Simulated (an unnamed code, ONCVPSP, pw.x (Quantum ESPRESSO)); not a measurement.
boron: does the ONCV potential hold in the solid?

boron, optimised norm-conserving Vanderbilt (ONCV), made with ONCVPSP 4.0.1.1 (patched build) (PBEsol, scalar-relativistic). Core [He], reference 2s1.75 2p1.25. Waves: 2s: rc 1.65 bohr, ncon 4, nbas 9, qcut 4.8 1/bohr, local; 2p: rc 2.90 bohr, ncon 4, nbas 7, qcut 5.7 1/bohr, 3 projectors, debl 1.6 Ha. Local part: the s channel. Core correction: Teter function, fcfact 5.5, rcfact 1.75.

Crystal test: diamond B in pw.x 7.5, no spin, 11³ k-points, Fermi–Dirac smearing 0.01 Ry, cutoffs 50/200 Ry. The reference is all-electron LAPW (unnamed code) with the same functional, mesh and smearing; V0 and B0 come from Birch–Murnaghan fits to the pressures at five volumes. Errors are pseudo minus all-electron; Δ is the rms difference of the E(V) curves that follow from these fits, minima aligned, over ±6 % about the mean V0. Mesh and smearing are coarse, so the numbers serve the comparison and aren't converged zero-temperature values; the lattice is a test structure that the element need not adopt.

```
V (Å³/atom)  P all-electron (GPa)  P pseudo (GPa)
      7.786                 10.30           -4.47
      7.991                  4.90           -8.74
      8.196                  0.07          -12.53
      8.401                 -4.24          -15.88
      8.606                 -8.09          -18.86
```

All-electron: a0 = 4.033 Å (V0 = 8.20 Å³/atom), B0 = 182.1 GPa.

Pseudopotential: mean pressure error (GPa): -12.68. The pressure does not cross zero within the volumes sampled, so no fit is given. The largest radius (2.90 bohr) exceeds half the bond length (1.65 bohr), so the spheres overlap, which is one possible source of error among others. This is a poor potential for the solid.

Question: At the middle volume, how do free energy and pressure move when the wave cutoff is lowered (ecutrho kept at four times it)?

Answer:

```tsv
cutoff (Ry)	shift of F (meV/atom)	shift of P (GPa)
22	+7.7	-0.70
30	+2.6	-0.06
40	+0.5	-0.07
```

The run at the middle volume (56 k-points, 7 iterations) took about 7.4 s on one core of a shared host (Neoverse-N1, 64 threads, 124 GiB, load 49).
